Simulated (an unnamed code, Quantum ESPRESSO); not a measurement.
# Ballistic transmission: C2 chain between two Ag chains, part 2 of 4

Wanted: the transmission near the Fermi level and the conductance of this junction: C2 chain between two Ag chains.

Quantum ESPRESSO 7.5; plane-wave DFT, PBE, GBRV ultrasoft pseudopotentials; cross-check by the unnamed code with PAW datasets.

So far. Step 2 (SCF with pw.x): The run needed 19 iterations to bring the estimated error under 1e-07 Ry; the largest force on any atom, held or free, is 1.17 eV/Å.

## Step 3: The open system

Level of this step: transmission by pwcond, lead and junction from one cell; plane-wave DFT, PBE, GBRV ultrasoft pseudopotentials (Quantum ESPRESSO).

prefixt takes both regions from one run: the lead from 0 to bdl, the scattering region from bdl to bds (units of alat). ikind = 1 puts the same lead on both sides. The program's T_tot counts both spins in a run without spin; the tables below give T per spin.

cond.in reads:

```
&inputcond
  outdir = './out'
  prefixt = 'scf'
  tran_file = 'cond.dat'
  bdl = 0.7093333333
  bds = 4.5757866667
  ikind = 1
  ewind = 4.0
  epsproj = 1e-05
  nz1 = 7
  energy0 = 2.0
  denergy = -0.1
/
1
  0.00000000 0.00000000 1.00000000
41
```

Launch:

```bash
> OMP_NUM_THREADS=1 mpirun -n 4 pwcond.x -in cond.in > cond.out
```

Log:

```text
[banner, memory and clock lines left out]
Program PWCOND v.7.5 starts

          URL

     ./out/scf.save/

     IMPORTANT: XC functional enforced from input :
     Exchange-correlation= PBE
                           (   1   4   3   4   0   0   0)
     Any further DFT definition will be discarded
     Please, verify this is what you really want

     negative rho (up, down):  6.485E-03 0.000E+00
     Reading collected, re-writing distributed wavefunctions

===== INPUT FILE containing all the regions =====

     GEOMETRY:

     lattice parameter (alat)  =      14.1729  a.u.
     the volume                =   13027.0524 (a.u.)^3
     the cross section         =     200.8724 (a.u.)^2
     l of the unit cell        =       4.5758 (alat)
     number of atoms/cell      =           14
     number of atomic types    =            2

     crystal axes: (cart. coord. in units of alat)
               a(1) = (  1.0000  0.0000  0.0000 )
               a(2) = (  0.0000  1.0000  0.0000 )
               a(3) = (  0.0000  0.0000  4.5758 )

   Cartesian axes

     site n.     atom                  positions (alat units)
          1        Ag     tau(  1)=(  0.5000  0.5000  4.5758  )
          2        Ag     tau(  2)=(  0.5000  0.5000  0.3547  )
          3        Ag     tau(  3)=(  0.5000  0.5000  0.7093  )
          4        Ag     tau(  4)=(  0.5000  0.5000  1.0640  )
          5        Ag     tau(  5)=(  0.5000  0.5000  1.4187  )
          6        Ag     tau(  6)=(  0.5000  0.5000  1.7733  )
          7        C      tau(  7)=(  0.5000  0.5000  2.0286  )
          8        C      tau(  8)=(  0.5000  0.5000  2.1926  )
          9        Ag     tau(  9)=(  0.5000  0.5000  2.4478  )
         10        Ag     tau( 10)=(  0.5000  0.5000  2.8025  )
         11        Ag     tau( 11)=(  0.5000  0.5000  3.1571  )
         12        Ag     tau( 12)=(  0.5000  0.5000  3.5118  )
         13        Ag     tau( 13)=(  0.5000  0.5000  3.8665  )
         14        Ag     tau( 14)=(  0.5000  0.5000  4.2211  )

     nr1s                      =           54
     nr2s                      =           54
     nr3s                      =          243
     nr1sx                     =           54
     nr2sx                     =           54
     nr3sx                     =          243
     nr1                       =           60
     nr2                       =           60
     nr3                       =          270
     nr1x                      =           60
     nr2x                      =           60
     nr3x                      =          270

 _______________________________
  Radii of nonlocal spheres:

     type       ibeta     ang. mom.          radius (alat units)
       Ag         1         0                    0.1223
       Ag         2         0                    0.1223
       Ag         3         1                    0.1223
       Ag         4         1                    0.1223
       Ag         5         2                    0.1223
       Ag         6         2                    0.1223
       C          1         0                    0.0930
       C          2         0                    0.0930
       C          3         1                    0.0930
       C          4         1                    0.0930
----- General information -----

--- T calc. with identical leads (ikind=1) ---

     nrx                       =           54
     nry                       =           54
     nz1                       =            7

     energy0               =         2.0E+00
     denergy               =        -1.0E-01
     nenergy               =         41
     ecut2d                =         3.4E+01
     ewind                 =         4.0E+00
     epsproj               =         1.0E-05

     number of k_|| points=    1
                       cryst. coord.
        k(    1) = (   0.0000000   0.0000000), wk =   1.0000000
----- Information about left/right lead -----

     nocros                   =           18
     noins                    =           18
     norb                     =           54
     norbf                    =          214
     nrz                      =           38

      iorb      type   ibeta   ang. mom.   m       position (alat)
        1        1       1        0        1   taunew(   1)=(  0.5000  0.5000  0.0000)
        2        1       2        0        1   taunew(   2)=(  0.5000  0.5000  0.0000)
        3        1       3        1        1   taunew(   3)=(  0.5000  0.5000  0.0000)
        4        1       3        1        2   taunew(   4)=(  0.5000  0.5000  0.0000)
        5        1       3        1        3   taunew(   5)=(  0.5000  0.5000  0.0000)
        6        1       4        1        1   taunew(   6)=(  0.5000  0.5000  0.0000)
        7        1       4        1        2   taunew(   7)=(  0.5000  0.5000  0.0000)
        8        1       4        1        3   taunew(   8)=(  0.5000  0.5000  0.0000)
        9        1       5        2        1   taunew(   9)=(  0.5000  0.5000  0.0000)
       10        1       5        2        2   taunew(  10)=(  0.5000  0.5000  0.0000)
       11        1       5        2        3   taunew(  11)=(  0.5000  0.5000  0.0000)
       12        1       5        2        4   taunew(  12)=(  0.5000  0.5000  0.0000)
       13        1       5        2        5   taunew(  13)=(  0.5000  0.5000  0.0000)
       14        1       6        2        1   taunew(  14)=(  0.5000  0.5000  0.0000)
       15        1       6        2        2   taunew(  15)=(  0.5000  0.5000  0.0000)
       16        1       6        2        3   taunew(  16)=(  0.5000  0.5000  0.0000)
       17        1       6        2        4   taunew(  17)=(  0.5000  0.5000  0.0000)
       18        1       6        2        5   taunew(  18)=(  0.5000  0.5000  0.0000)
       19        1       1        0        1   taunew(  19)=(  0.5000  0.5000  0.3547)
       20        1       2        0        1   taunew(  20)=(  0.5000  0.5000  0.3547)
       21        1       3        1        1   taunew(  21)=(  0.5000  0.5000  0.3547)
       22        1       3        1        2   taunew(  22)=(  0.5000  0.5000  0.3547)
       23        1       3        1        3   taunew(  23)=(  0.5000  0.5000  0.3547)
       24        1       4        1        1   taunew(  24)=(  0.5000  0.5000  0.3547)
       25        1       4        1        2   taunew(  25)=(  0.5000  0.5000  0.3547)
       26        1       4        1        3   taunew(  26)=(  0.5000  0.5000  0.3547)
       27        1       5        2        1   taunew(  27)=(  0.5000  0.5000  0.3547)
       28        1       5        2        2   taunew(  28)=(  0.5000  0.5000  0.3547)
       29        1       5        2        3   taunew(  29)=(  0.5000  0.5000  0.3547)
[...]
189        1       5        2        3   taunew( 189)=(  0.5000  0.5000  3.5118)
      190        1       5        2        4   taunew( 190)=(  0.5000  0.5000  3.5118)
      191        1       5        2        5   taunew( 191)=(  0.5000  0.5000  3.5118)
      192        1       6        2        1   taunew( 192)=(  0.5000  0.5000  3.5118)
      193        1       6        2        2   taunew( 193)=(  0.5000  0.5000  3.5118)
      194        1       6        2        3   taunew( 194)=(  0.5000  0.5000  3.5118)
      195        1       6        2        4   taunew( 195)=(  0.5000  0.5000  3.5118)
      196        1       6        2        5   taunew( 196)=(  0.5000  0.5000  3.5118)
      197        1       1        0        1   taunew( 197)=(  0.5000  0.5000  3.8665)
      198        1       2        0        1   taunew( 198)=(  0.5000  0.5000  3.8665)
      199        1       3        1        1   taunew( 199)=(  0.5000  0.5000  3.8665)
      200        1       3        1        2   taunew( 200)=(  0.5000  0.5000  3.8665)
      201        1       3        1        3   taunew( 201)=(  0.5000  0.5000  3.8665)
      202        1       4        1        1   taunew( 202)=(  0.5000  0.5000  3.8665)
      203        1       4        1        2   taunew( 203)=(  0.5000  0.5000  3.8665)
      204        1       4        1        3   taunew( 204)=(  0.5000  0.5000  3.8665)
      205        1       5        2        1   taunew( 205)=(  0.5000  0.5000  3.8665)
      206        1       5        2        2   taunew( 206)=(  0.5000  0.5000  3.8665)
      207        1       5        2        3   taunew( 207)=(  0.5000  0.5000  3.8665)
      208        1       5        2        4   taunew( 208)=(  0.5000  0.5000  3.8665)
      209        1       5        2        5   taunew( 209)=(  0.5000  0.5000  3.8665)
      210        1       6        2        1   taunew( 210)=(  0.5000  0.5000  3.8665)
      211        1       6        2        2   taunew( 211)=(  0.5000  0.5000  3.8665)
      212        1       6        2        3   taunew( 212)=(  0.5000  0.5000  3.8665)
      213        1       6        2        4   taunew( 213)=(  0.5000  0.5000  3.8665)
      214        1       6        2        5   taunew( 214)=(  0.5000  0.5000  3.8665)
 ngper, shell number =          545          70
 ngper, n2d =          545         178
---  E-Ef =    2.0000000  k =    0.0000000   0.0000000
---  ie =          1  ik =          1
 Nchannels of the left tip =            1
 Right moving states:
   k1(2pi/a)   k2(2pi/a)   E-Ef (eV)
  -0.2236272  -0.0000156   2.0000000
 Left moving states:
   k1(2pi/a)   k2(2pi/a)   E-Ef (eV)
   0.2236272  -0.0000156   2.0000000

 to transmit
 Band j to band i transmissions and reflections:
    j         i     |T_ij|^2    |R_ij|^2

    1 -->     1     0.03989     0.96011
   Total T_j, R_j =    0.03989  0.96011

E-Ef(ev), T(x2 spins) =    2.0000000   0.0797771
---  E-Ef =    1.9000000  k =    0.0000000   0.0000000
---  ie =          2  ik =          1
 Nchannels of the left tip =            1
 Right moving states:
   k1(2pi/a)   k2(2pi/a)   E-Ef (eV)
  -0.2342130  -0.0000157   1.9000000
 Left moving states:
   k1(2pi/a)   k2(2pi/a)   E-Ef (eV)
   0.2342130  -0.0000157   1.9000000

 to transmit
 Band j to band i transmissions and reflections:
    j         i     |T_ij|^2    |R_ij|^2

    1 -->     1     0.04104     0.95896
   Total T_j, R_j =    0.04104  0.95896

E-Ef(ev), T(x2 spins) =    1.9000000   0.0820738
---  E-Ef =    1.8000000  k =    0.0000000   0.0000000
---  ie =          3  ik =          1
 Nchannels of the left tip =            1
 Right moving states:
   k1(2pi/a)   k2(2pi/a)   E-Ef (eV)
  -0.2449568  -0.0000157   1.8000000
 Left moving states:
   k1(2pi/a)   k2(2pi/a)   E-Ef (eV)
   0.2449568  -0.0000157   1.8000000

 to transmit
 Band j to band i transmissions and reflections:
    j         i     |T_ij|^2    |R_ij|^2

    1 -->     1     0.04225     0.95775
   Total T_j, R_j =    0.04225  0.95775

E-Ef(ev), T(x2 spins) =    1.8000000   0.0845072
[... further energies and points left out ...]
---  E-Ef =   -1.8000000  k =    0.0000000   0.0000000
---  ie =         39  ik =          1
 Nchannels of the left tip =            1
 Right moving states:
   k1(2pi/a)   k2(2pi/a)   E-Ef (eV)
  -0.0770139  -0.0000105  -1.8000000
 Left moving states:
   k1(2pi/a)   k2(2pi/a)   E-Ef (eV)
   0.0770139  -0.0000105  -1.8000000

 to transmit
 Band j to band i transmissions and reflections:
    j         i     |T_ij|^2    |R_ij|^2

    1 -->     1     0.00552     0.99448
   Total T_j, R_j =    0.00552  0.99448

E-Ef(ev), T(x2 spins) =   -1.8000000   0.0110320
---  E-Ef =   -1.9000000  k =    0.0000000   0.0000000
---  ie =         40  ik =          1
 Nchannels of the left tip =            1
 Right moving states:
   k1(2pi/a)   k2(2pi/a)   E-Ef (eV)
  -0.1522609  -0.0000110  -1.9000000
 Left moving states:
   k1(2pi/a)   k2(2pi/a)   E-Ef (eV)
   0.1522609  -0.0000110  -1.9000000

 to transmit
 Band j to band i transmissions and reflections:
    j         i     |T_ij|^2    |R_ij|^2

    1 -->     1     0.01933     0.98067
   Total T_j, R_j =    0.01933  0.98067

E-Ef(ev), T(x2 spins) =   -1.9000000   0.0386665
---  E-Ef =   -2.0000000  k =    0.0000000   0.0000000
---  ie =         41  ik =          1
 Nchannels of the left tip =            3
 Right moving states:
   k1(2pi/a)   k2(2pi/a)   E-Ef (eV)
  -0.0846113  -0.0000188  -2.0000000
  -0.0846113  -0.0000188  -2.0000000
  -0.2010671  -0.0000115  -2.0000000
 Left moving states:
   k1(2pi/a)   k2(2pi/a)   E-Ef (eV)
   0.0846113  -0.0000188  -2.0000000
   0.0846113  -0.0000188  -2.0000000
   0.2010671  -0.0000115  -2.0000000

 to transmit
 Band j to band i transmissions and reflections:
    j         i     |T_ij|^2    |R_ij|^2

    1 -->     1     0.01777     0.98135
    1 -->     2     0.00000     0.00089
    1 -->     3     0.00000     0.00000
   Total T_j, R_j =    0.01777  0.98223

    2 -->     1     0.00000     0.00089
    2 -->     2     0.01777     0.98135
    2 -->     3     0.00000     0.00000
   Total T_j, R_j =    0.01777  0.98223

    3 -->     1     0.00000     0.00000
    3 -->     2     0.00000     0.00000
    3 -->     3     0.02915     0.97085
   Total T_j, R_j =    0.02915  0.97085

E-Ef(ev), T(x2 spins) =   -2.0000000   0.1293686
   T_tot     2.00000      0.79777E-01
   T_tot     1.90000      0.82074E-01
   T_tot     1.80000      0.84507E-01
   T_tot     1.70000      0.87102E-01
   T_tot     1.60000      0.89884E-01
   T_tot     1.50000      0.92884E-01
   T_tot     1.40000      0.96151E-01
   T_tot     1.30000      0.99761E-01
   T_tot     1.20000      0.10384E+00
   T_tot     1.10000      0.10856E+00
   T_tot     1.00000      0.11420E+00
   T_tot     0.90000      0.12114E+00
   T_tot     0.80000      0.12988E+00
   T_tot     0.70000      0.14108E+00
   T_tot     0.60000      0.15562E+00
   T_tot     0.50000      0.17454E+00
   T_tot     0.40000      0.19904E+00
   T_tot     0.30000      0.23033E+00
   T_tot     0.20000      0.26884E+00
   T_tot     0.10000      0.30874E+00
   T_tot    -0.00000      0.26806E-01
   T_tot    -0.10000      0.64093E+00
   T_tot    -0.20000      0.90434E+00
   T_tot    -0.30000      0.14882E+01
   T_tot    -0.40000      0.19820E+01
   T_tot    -0.50000      0.10438E+01
   T_tot    -0.60000      0.39223E+00
   T_tot    -0.70000      0.16301E+00
   T_tot    -0.80000      0.78165E-01
   T_tot    -0.90000      0.45844E-01
   T_tot    -1.00000      0.38387E-01
   T_tot    -1.10000      0.72945E-01
   T_tot    -1.20000      0.00000E+00
   T_tot    -1.30000      0.00000E+00
   T_tot    -1.40000      0.00000E+00
   T_tot    -1.50000      0.00000E+00
   T_tot    -1.60000      0.00000E+00
   T_tot    -1.70000      0.00000E+00
   T_tot    -1.80000      0.11032E-01
   T_tot    -1.90000      0.38667E-01
   T_tot    -2.00000      0.12937E+00

Note: The following floating-point exceptions are signalling: IEEE_UNDERFLOW_FLAG
Note: The following floating-point exceptions are signalling: IEEE_UNDERFLOW_FLAG
Note: The following floating-point exceptions are signalling: IEEE_UNDERFLOW_FLAG
Note: The following floating-point exceptions are signalling: IEEE_UNDERFLOW_FLAG
```

The run finished, but its numbers are not taken as the system's. The fault: a transmission that the second code doesn't bear out within a factor of two.

(Continued in part 3 of 4.)

[Logs are printed without paths, hosts, clocks, repeated set-up lines and the standing remarks that a program may print on its own settings, such as how far it seeks lower states.]

[Hosts, paths, dates, database ids (printed as entryN), source tags and the programs' standing remarks are cut or masked in the printed files.]

[Maps of the electrostatic potential energy from the unnamed code leave out the sawtooth potential of an applied field or a dipole correction, so their vacuum need not be flat; planar profiles and work functions include it.]
